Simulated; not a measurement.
**ZnPdF$_{6}$: relaxation**

The command:

```bash
dft run input.yaml --threads 2 --pin off --max-ram 3584MiB --backend cpu --events-out ev --progress --plain --runs-dir out
```

input.yaml:

```yaml
crystal:
  lattice:
    - [4.867906, 0.0, 0.0]
    - [-2.433953, 4.215731, 0.0]
    - [-2.433953, 1.405244, 4.596406]
  atoms:
    - { symbol: F, position: [0.25, 0.083, 0.751] }
    - { symbol: F, position: [0.917, 0.416, 0.751] }
    - { symbol: F, position: [0.584, 0.75, 0.751] }
    - { symbol: F, position: [0.75, 0.917, 0.249] }
    - { symbol: F, position: [0.083, 0.584, 0.249] }
    - { symbol: F, position: [0.416, 0.25, 0.249] }
    - { symbol: Zn, position: [0.5, 0.5, 0.5] }
    - { symbol: Pd, position: [0.0, 0.0, 0.0] }
  symmetry: { tolerance: 0.0003 }
kpoints:
  mp_grid: { grid: [5, 5, 5], shift: [0, 0, 0] }
magnetization:
  spin_polarized: false
scf:
  occupations: { method: fermi_dirac }
  lower_state_search: "off"
hamiltonian:
  pseudopotentials: { kind: paw }
  xc: r2scan
basis:
  ecutwfc: 500
  fft_grid_basis: typed
relax:
  max_steps: 40
  cell: { p_target: 0.0 }
output:
  forces: true
  stress: true
  eigenvalues: true
  bader: true
  populations: true
  elf: true
  write_potential: true
  volumetric_format: npy
  dos:
    e_range: [-12, 8]
    de: 0.05
    projected: { site_lists: { F: [F], Pd: [Pd], Zn: [Zn] } }
checkpoint:
  read: saved_state
```

Origin of the cell: a known structure type with other elements, at an estimated volume, so it need not be a known compound.

The smearing width isn't typed, so it takes its default of 0.1 eV.

The saved state is a converged single point of the same cell.

Steps («new basis» is an SCF on plane waves selected anew at the same cell):

```
step  ΔF (meV/atom)  max force component (eV/Å)  P (GPa)  volume (Å³)  SCF iterations   step was
   1            0.0                       0.961    -5.17        94.33               7   accepted
   2          -26.7                       0.371    -1.53        94.55               7   accepted
   3          -30.9                       0.079     0.69        95.69               7   accepted
   4          -31.1                       0.011    -0.02        96.33               6   accepted
   5          -31.1                       0.005    -0.06        96.60               6   accepted
   6          -31.1                       0.000     0.00        96.69               6   accepted
   7          -31.4                       0.001    -0.01        96.69               7  new basis
```

The starting structure.

Space group R-3 (No. 148); the run's cell has a = 4.868 Å, b = 4.868 Å, c = 5.388 Å, α = 63.14°, β = 116.86°, γ = 120.00°. Shortest distances: F–Pd 1.98 Å, F–Zn 1.99 Å, F–F 2.80 Å.

After:

Space group R-3 (No. 148); the run's cell has a = 4.955 Å, b = 4.955 Å, c = 5.373 Å, α = 62.54°, β = 117.46°, γ = 120.00°. Shortest distances: F–Pd 1.92 Å, F–Zn 2.01 Å, F–F 2.71 Å.

```yaml
crystal:
  lattice:
    - [4.95476, 0.00000, 0.00000]
    - [-2.47738, 4.29095, 0.00000]
    - [-2.47738, 1.43032, 4.54792]
  atoms:
    - { symbol: F, position: [0.24125, 0.09777, 0.75443] }
    - { symbol: F, position: [0.90223, 0.38905, 0.75443] }
    - { symbol: F, position: [0.61095, 0.75875, 0.75443] }
    - { symbol: F, position: [0.75875, 0.90223, 0.24557] }
    - { symbol: F, position: [0.09777, 0.61095, 0.24557] }
    - { symbol: F, position: [0.38905, 0.24125, 0.24557] }
    - { symbol: Zn, position: [0.50000, 0.50000, 0.50000] }
    - { symbol: Pd, position: [0.00000, 0.00000, 0.00000] }
```

| Quantity | Value |
| --- | --- |
| Free energy lowered by | 31.4 meV/atom |
| Volume change | 2.51 % |
| Final pressure | -0.01 GPa |
| Relaxation steps listed | 7 |

Caveats: the relaxation held the start's symmetry, so the end may be a saddle point.

Time: 120 s on 2 threads of Intel(R) Xeon(R) Platinum 8259CL CPU @ 2.50GHz (Skylake/Cascade Lake), with other jobs on the host, peak memory 0.79 GiB, from a saved density.
